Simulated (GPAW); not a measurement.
# PtRh (Fm-3m) in GPAW: convergence with bands over the usual count

Aim: find how far bands over the usual count must go before the results for PtRh settle, at PBE. This setting moves, with any that are tied to it; all else stays.

Everything below comes from runs of GPAW 26.7.0. Logs are shortened: lines on timing, memory, paths and dates and some standing lists are left out, and cuts for length are marked. The log counts tension as positive stress, the text compression.

## 1. The structure

Symmetry: Fm-3m, No. 225, cubic system. Conventional cell: a = 5.167 Å, b = 5.167 Å, c = 5.167 Å, α = 90.00°, β = 90.00°, γ = 90.00°. Around Rh (site symmetry m-3m) lie 6 Pt at 2.58 Å. Around Pt (site symmetry m-3m) lie 6 Rh at 2.58 Å.

The cell was built by a generator and needn't be a form met in nature.

## 2. With bands over the usual count 0.72

File run.py:

```python
from ase.dft.bandgap import bandgap
from ase.io import read, write
from ase.units import GPa
from gpaw import GPAW, PW

atoms = read('PtRh.xyz')

calc = GPAW(mode=PW(600),
            xc='PBE',
            kpts={'size': (9, 9, 9), 'gamma': True},
            occupations={'name': 'fermi-dirac', 'width': 0.05},
            nbands=21,
            convergence={'density': 1e-05, 'energy': 1e-05},
            maxiter=100,
            txt='gpaw.txt')
atoms.calc = calc
energy = atoms.get_potential_energy()
forces = atoms.get_forces()
stress = atoms.get_stress()
calc.write('gs.gpw')
write('result.traj', atoms)
print(f'Energy: {energy:.6f} eV')
print('Forces (eV/A):')
print(forces.round(4))
print('Stress (GPa):', (stress / GPa).round(3))
print('Fermi level:', round(calc.get_fermi_level(), 4), 'eV')
print(f'Gap: {bandgap(calc)[0]:.4f} eV, direct: {bandgap(calc, direct=True)[0]:.4f} eV')
```

File PtRh.xyz:

```xyz
2
Lattice="0.0000000000 2.5833300000 2.5833300000 2.5833300000 0.0000000000 2.5833300000 2.5833300000 2.5833300000 0.0000000000" Properties=species:S:1:pos:R:3 pbc="T T T"
Rh     2.5833300000      2.5833300000      2.5833300000
Pt     0.0000000000      0.0000000000      0.0000000000
```

Potentials or basis: GPAW PAW data sets (gpaw-data 1.2.1), pw.

On the command line:

```console
> OMP_NUM_THREADS=1 python run.py
```

gpaw.txt:

```text
__  _  _
 | _ |_)|_||  |
 |__||  | ||/\| - 26.7.0

Input parameters:
  mode=PW(ecut=600.0),
  convergence={'density': 1e-05, 'energy': 1e-05},
  kpts=MonkhorstPack(size=(9, 9, 9), gamma=True),
  maxiter=100,
  nbands=21,
  occupations=Occupations(name='fermi-dirac', width=0.05),
  xc=XC(name='PBE')

Diagonalizing LCAO Hamiltonian
Converting LCAO to pw mode

               Rh

       Pt

Atoms  # Å, Bohr magnetons
|   | symbol |        x |        y |        z |    initial magnetic moments |
|---|--------|----------|----------|----------|-----------------------------|
| 0 |     Rh | 2.583330 | 2.583330 | 2.583330 | ( 0.0000,  0.0000,  0.0000) |
| 1 |     Pt | 0.000000 | 0.000000 | 0.000000 | ( 0.0000,  0.0000,  0.0000) |

Unit cell  # Å
| periodic |        x |        y |        z |  lengths |    angles |
|----------|----------|----------|----------|----------|-----------|
|      yes | 0.000000 | 2.583330 | 2.583330 | 3.653380 | 60.000000 |
|      yes | 2.583330 | 0.000000 | 2.583330 | 3.653380 | 60.000000 |
|      yes | 2.583330 | 2.583330 | 0.000000 | 3.653380 | 60.000000 |

Number of symmetries: 48
Symmetry operations  # r_c * U_cc + t_c -> r_c
|    | kind |            matrix            |
|----|------|------------------------------|
|  0 |  σ   |  1, 0, 0,  1, 0,-1,  1,-1, 0 |
|  1 |  C2  |  1, 0, 0,  1,-1, 0,  1, 0,-1 |
|  2 |  E   |  1, 0, 0,  0, 1, 0,  0, 0, 1 |
|  3 |  σ   |  1, 0, 0,  0, 0, 1,  0, 1, 0 |
|  4 |  C4  |  1, 0,-1,  1, 0, 0,  1,-1, 0 |
|  5 |  S6  |  1, 0,-1,  1,-1, 0,  1, 0, 0 |
|  6 |  σ   |  1, 0,-1,  0, 1,-1,  0, 0,-1 |
|  7 |  C3  |  1, 0,-1,  0, 0,-1,  0, 1,-1 |
|  8 |  S6  |  1,-1, 0,  1, 0, 0,  1, 0,-1 |
|  9 |  C4  |  1,-1, 0,  1, 0,-1,  1, 0, 0 |
| 10 |  C3  |  1,-1, 0,  0,-1, 1,  0,-1, 0 |
| 11 |  σ   |  1,-1, 0,  0,-1, 0,  0,-1, 1 |
| 12 |  σ   |  0, 1, 0,  1, 0, 0,  0, 0, 1 |
| 13 |  C4  |  0, 1, 0,  0, 1,-1, -1, 1, 0 |
| 14 |  C3  |  0, 1, 0,  0, 0, 1,  1, 0, 0 |
| 15 |  S6  |  0, 1, 0, -1, 1, 0,  0, 1,-1 |
| 16 |  C2  |  0, 1,-1,  1, 0,-1,  0, 0,-1 |
| 17 |  σ   |  0, 1,-1,  0, 1, 0, -1, 1, 0 |
| 18 |  S4  |  0, 1,-1,  0, 0,-1,  1, 0,-1 |
[... 137 lines left out ...]
  Maximum mixing coefficient: 0.75
  Old densities: 10
  SVD Regularization: 0.005
  Good broyden scale: 1.0
  Trust region scale: 1.0
  Backstep threshold: 4.0
  History deletion threshold: 6.0
  Fourier metric: weight=20.0, sigma=0.015

occupation numbers:
  Fermi-Dirac:
    width: 0.0500  # eV

poisson solver:
  ecut: 4800.0  # eV

xc functional:
  name: PBE with 2 nearest neighbor stencil

convergence criteria:
- Maximum integral of absolute [dens]ity change: 1e-05 electrons / valence electron
- Maximum [total energy] change in last 3 cyles: 1e-05 eV / valence electron
- Maximum integral of absolute [eigenst]ate change: 4e-08 eV^2 / valence electron
maximum number of iterations: 100

SCF iterations
|iter     | |      energy | eigst |  dens |
|---------|-|-------------|-------|-------|
|iter:   1| |  -13.284379 | +0.14 |       |
|iter:   2| |  -13.102617 | -2.07 | -1.21 |
|iter:   3| |  -12.564423 | -1.42 | -1.28 |
|iter:   4| |  -12.614903 | -1.92 | -1.84 |
|iter:   5| |  -12.513420 | -2.39 | -1.70 |
|iter:   6| |  -12.511548 | -3.90 | -2.55 |
|iter:   7| |  -12.511147 | -3.78 | -2.76 |
|iter:   8| |  -12.511146 | -5.61 | -3.80 |
|iter:   9| |  -12.511145c| -6.41 | -3.99 |
|iter:  10| |  -12.511145c| -7.50c| -4.91 |
|iter:  11| |  -12.511145c| -7.83c| -5.71c|

Converged in 11 steps
Energy contributions relative to reference atoms: (reference = -630510.009768)

Energy contributions:
  Kinetic:         -10.796847
  Coulomb:           6.324771
  Zero:             -0.680475
  External:          0.000000
  Xc:               -7.344708
  Entropy:          -0.027773
  Spinorbit:         0.000000
  ----------------------------
  Free energy:     -12.525031
  Extrapolated:    -12.511145

dipole moment: (-17.736240, -17.736240, -17.736240)  # |e|*Ang

Fermi level: 8.991
Eigenvalues  # (at kpt = [0.000, 0.000, 0.000])
| band index |      eig [eV] | occ [0-2] |
|------------|---------------|-----------|
|          0 |       -43.554 |     2.000 |
|        ... |               |           |
|          4 |       -37.093 |     2.000 |
|          5 |       -37.093 |     2.000 |
|          6 |         1.403 |     2.000 |
|          7 |         3.684 |     2.000 |
|          8 |         3.684 |     2.000 |
|          9 |         4.379 |     2.000 |
[... 9 lines left out ...]
|         19 |        20.073 |     0.000 |
|         20 |        20.073 |     0.000 |

No gap
No difference between direct/indirect transitions

Forces  # eV/Ang
|        x |       y |        z |
|----------|---------|----------|
| -0.00000 | 0.00000 |  0.00000 |  # Rh   0
|  0.00000 | 0.00000 | -0.00000 |  # Pt   1

Stress tensor  # eV/Ang^3
|         x |         y |         z |
|-----------|-----------|-----------|
| -0.004249 | -0.000000 |  0.000000 |
| -0.000000 | -0.004249 |  0.000000 |
|  0.000000 |  0.000000 | -0.004249 |

# Writing to gs.gpw (mode='')
```

It took 21 s on 1 thread of Arm Neoverse V2, shared host; peak memory 0.16 GiB.

What came out:

```yaml
Free_energy: -12.5250 eV
Pressure: 0.7 GPa
Band_gap_on_the_k_mesh: none (metal or under the smearing width)
```

## 3. With bands over the usual count 0.8

run.py: that of step 2 with these lines changed.

```diff
@@ -11,3 +11,3 @@
             occupations={'name': 'fermi-dirac', 'width': 0.05},
-            nbands=21,
+            nbands=23,
             convergence={'density': 1e-05, 'energy': 1e-05},
```

PtRh.xyz is that of step 2.

Potentials or basis: GPAW PAW data sets (gpaw-data 1.2.1), pw.

On the command line:

```console
> OMP_NUM_THREADS=1 python run.py
```

Wall time 23 s (1 thread of Arm Neoverse V2, shared host); peak memory 0.16 GiB.

It converged, with:

- Free energy: -12.5250 eV
- Pressure: 0.7 GPa
- Band gap on the k mesh: none (metal or under the smearing width)

## 4. With bands over the usual count 0.9

run.py: that of step 3 with these lines changed.

```diff
@@ -11,3 +11,3 @@
             occupations={'name': 'fermi-dirac', 'width': 0.05},
-            nbands=23,
+            nbands=26,
             convergence={'density': 1e-05, 'energy': 1e-05},
```

PtRh.xyz is that of step 3.

On the command line:

```console
> OMP_NUM_THREADS=1 python run.py
```

Run time: 25 s. Hardware: 1 thread of Arm Neoverse V2, shared host; peak memory 0.16 GiB.

It converged, with:

* Free energy: -12.5250 eV
* Pressure: 0.7 GPa
* Band gap on the k mesh: none (metal or under the smearing width)

## 5. With bands over the usual count 1

run.py: that of step 4 with these lines changed.

```diff
@@ -11,3 +11,3 @@
             occupations={'name': 'fermi-dirac', 'width': 0.05},
-            nbands=26,
+            nbands=29,
             convergence={'density': 1e-05, 'energy': 1e-05},
```

PtRh.xyz is that of step 4.

On the command line:

```console
> OMP_NUM_THREADS=1 python run.py
```

It took 27 s on 1 thread of Arm Neoverse V2, shared host; peak memory 0.16 GiB.

Results (log left out):

```yaml
Free_energy: -12.5250 eV
Pressure: 0.7 GPa
Band_gap_on_the_k_mesh: none (metal or under the smearing width)
```

## 6. With bands over the usual count 1.3

run.py: that of step 5 with these lines changed.

```diff
@@ -11,3 +11,3 @@
             occupations={'name': 'fermi-dirac', 'width': 0.05},
-            nbands=29,
+            nbands=37,
             convergence={'density': 1e-05, 'energy': 1e-05},
```

PtRh.xyz is that of step 5.

Potentials or basis: GPAW PAW data sets (gpaw-data 1.2.1), pw.

On the command line:

```console
> OMP_NUM_THREADS=1 python run.py
```

It took 35 s on 1 thread of Arm Neoverse V2, shared host; peak memory 0.17 GiB.

It converged, with:

- Free energy: -12.5250 eV
- Pressure: 0.7 GPa
- Band gap on the k mesh: none (metal or under the smearing width)

## 7. With bands over the usual count 1.7

run.py: that of step 6 with these lines changed.

```diff
@@ -11,3 +11,3 @@
             occupations={'name': 'fermi-dirac', 'width': 0.05},
-            nbands=37,
+            nbands=49,
             convergence={'density': 1e-05, 'energy': 1e-05},
```

PtRh.xyz is that of step 6.

On the command line:

```console
> OMP_NUM_THREADS=1 python run.py
```

Run time: 43 s. Hardware: 1 thread of Arm Neoverse V2, shared host; peak memory 0.18 GiB.

Results (log left out):

```
Free energy            : -12.5250 eV
Pressure               : 0.7 GPa
Band gap on the k mesh : none (metal or under the smearing width)
```

## 8. With bands over the usual count 2.5

run.py: that of step 7 with these lines changed.

```diff
@@ -11,3 +11,3 @@
             occupations={'name': 'fermi-dirac', 'width': 0.05},
-            nbands=49,
+            nbands=71,
             convergence={'density': 1e-05, 'energy': 1e-05},
```

PtRh.xyz is that of step 7.

On the command line:

```console
> OMP_NUM_THREADS=1 python run.py
```

Wall time 67 s (1 thread of Arm Neoverse V2, shared host); peak memory 0.19 GiB.

It converged, with:

```
Free energy            : -12.5250 eV
Pressure               : 0.7 GPa
Band gap on the k mesh : none (metal or under the smearing width)
```

## 9. Result

| bands over the usual count | energy less the tightest run, at zero smearing (meV/atom) | SCF cycles | CPU time (s) | peak memory (GiB) |
| --- | --- | --- | --- | --- |
| 0.72 | 0.00 | 11 | 21 | 0.16 |
| 0.8 | 0.00 | 11 | 23 | 0.16 |
| 0.9 | 0.00 | 11 | 25 | 0.16 |
| 1 | 0.00 | 10 | 27 | 0.16 |
| 1.3 | 0.00 | 10 | 35 | 0.17 |
| 1.7 | 0.00 | 10 | 43 | 0.18 |
| 2.5 | 0.00 | 11 | 67 | 0.19 |

Against the tightest run, the energy stays within 1 meV/atom from 0.72 on. The tightest run that finished is the yardstick and may itself not be fully converged.
